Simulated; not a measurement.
## Ge₂As₃: from a trial structure to a relaxed crystal

Theory: DFT PBE, scalar-relativistic, plane waves, PAW.

Ge₂As₃ was placed on the sites of a reported Mg3P2 cell (Pn-3m, No. 224), with Ge in place of P, As in place of Mg, at a guessed volume.

Input of the last, converged step (default PAW datasets):

```yaml
crystal:
  lattice:
    - [6.2525254661, 0.0, 0.0]
    - [0.0, 6.2525254661, 0.0]
    - [0.0, 0.0, 6.2525254661]
  atoms:
    - { symbol: Ge, position: [0.25, 0.25, 0.25] }
    - { symbol: Ge, position: [0.25, 0.75, 0.75] }
    - { symbol: Ge, position: [0.75, 0.75, 0.25] }
    - { symbol: Ge, position: [0.75, 0.25, 0.75] }
    - { symbol: As, position: [0.0, 0.5, 0.5] }
    - { symbol: As, position: [0.0, 0.5, 0.0] }
    - { symbol: As, position: [0.5, 0.0, 0.5] }
    - { symbol: As, position: [0.0, 0.0, 0.5] }
    - { symbol: As, position: [0.5, 0.0, 0.0] }
    - { symbol: As, position: [0.5, 0.5, 0.0] }
basis:
  ecutwfc: 420
kpoints:
  mp_grid: { grid: [6, 6, 6] }
hamiltonian:
  xc: pbe
scf:
  occupations: { method: gaussian, width: 0.1 }
output:
  forces: true
  stress: true
  eigenvalues: true
  write_density: true
  write_potential: true
  elf: true
  volumetric_format: npy
relax:
  adjacent_minimum: "off"
  f_tol: 0.01
  max_steps: 80
  cell: { stress_tol: 0.05 }
```

Launched as:

```bash
dft run input.yaml --threads 1 --pin off --max-ram 2560MiB --backend cpu --events-out ev --progress --plain --runs-dir out
```

The run took 120 s on 1 thread of Intel(R) Xeon(R) Platinum 8259CL CPU @ 2.50GHz (Skylake/Cascade Lake), on a shared host, peak memory 0.75 GiB.

End of the output:

```
SCF converged after 4 iterations
Free energy (F): -46313.006482 eV
Harris-Foulkes:  -46313.006482 eV  (|F-HF|=7.28e-12)
Internal energy: -46312.982097 eV  (E = F + TS)
E sigma→0 (E₀):  -46312.994289 eV
Entropy (-TS):   -0.024385 eV (-2.439 meV/atom)
Fermi energy:    8.443579 eV
--- Per-component energies (eV) ---
  E_band       = -2199.101701
  E_kinetic    = 1051.109157
  E_local      = -21476.018655  (includes V_loc(G=0)·N_el)
  E_nonlocal   = -2362.263057
  E_hartree    = 10573.255433
  E_xc         = -773.986808
  E_vxc        = -728.207262  (∫ρ·V_xc dr)
  E_paw        = -19074.164120  (= ΣΔE_a)
  E_vpaw       = 169.765613  (= ΣTr[D̂ρ^β])
  E_aug_tail   = 0.001168  (compensation charges beyond the density's cutoff)
  E_ewald      = -14250.915214
  E_smearing   = -0.024385  (= −TS)
  E_closure    =  0.000000  (closes the sum)
  Σ components = -46313.006482   (vs F -46313.006482, Δ=0.00e0)
--- Forces (eV/Å), atoms counted from 1 ---
  atom   1  Ge     0.00000000     0.00000000     0.00000000
  atom   2  Ge     0.00000000     0.00000000     0.00000000
  atom   3  Ge     0.00000000     0.00000000     0.00000000
  atom   4  Ge     0.00000000     0.00000000     0.00000000
  atom   5  As     0.00000000     0.00000000     0.00000000
  atom   6  As     0.00000000     0.00000000     0.00000000
  atom   7  As     0.00000000     0.00000000     0.00000000
  atom   8  As     0.00000000     0.00000000     0.00000000
  atom   9  As     0.00000000     0.00000000     0.00000000
  atom  10  As     0.00000000     0.00000000     0.00000000
  max |Σ_I F_I| component: 2.89e-19 eV/Å
--- Stress (GPa, compression-positive) ---
       -0.000513       0.000000       0.000000
        0.000000      -0.000513       0.000000
        0.000000       0.000000      -0.000513
  P = ⅓ Tr σ = -0.0005 GPa (-0.005 kbar)
--- Relaxed structure (3 steps of the walk, 3 accepted, 1 SCFs on fresh bases) ---
  F+E_penalty+E_count = -46313.00648175 eV   max|allowed force component| = 1.816e-18 eV/Å   (the final SCF, on the basis selected at the relaxed cell)
  cell:  # Å, volume = 243.5083 Å³
    - [6.244599, 0.0, 0.000000]
    - [0.000000, 6.244599, 0.000000]
    - [0.000000, 0.000000, 6.244599]
  atoms:
    - { symbol: Ge, position: [0.25, 0.25, 0.25] }
    - { symbol: Ge, position: [0.25, 0.75, 0.75] }
    - { symbol: Ge, position: [0.75, 0.75, 0.25] }
    - { symbol: Ge, position: [0.75, 0.25, 0.75] }
    - { symbol: As, position: [0.000000, 0.5, 0.5] }
    - { symbol: As, position: [0.000000, 0.5, 0.000000] }
    - { symbol: As, position: [0.5, 0.000000, 0.5] }
    - { symbol: As, position: [0.000000, 0.000000, 0.5] }
    - { symbol: As, position: [0.5, 0.000000, 0.000000] }
    - { symbol: As, position: [0.5, 0.5, 0.000000] }
```

Total energies depend on the potentials used, so only differences within one code and one set of settings carry meaning.

The result has space group Pn-3m (No. 224). Ge is coordinated by 6 As at 2.70 Å; around As lie 4 Ge at 2.70 Å and 4 As at 3.12 Å.

Against the elements it lies at 0.37 eV/atom. Energies over the elements count from the elements' standard structures at the same level, with no empirical corrections.

The k mesh leaves about 4 meV/atom of noise in metals.

Symmetry constrained the relaxation, so the result can be a saddle point.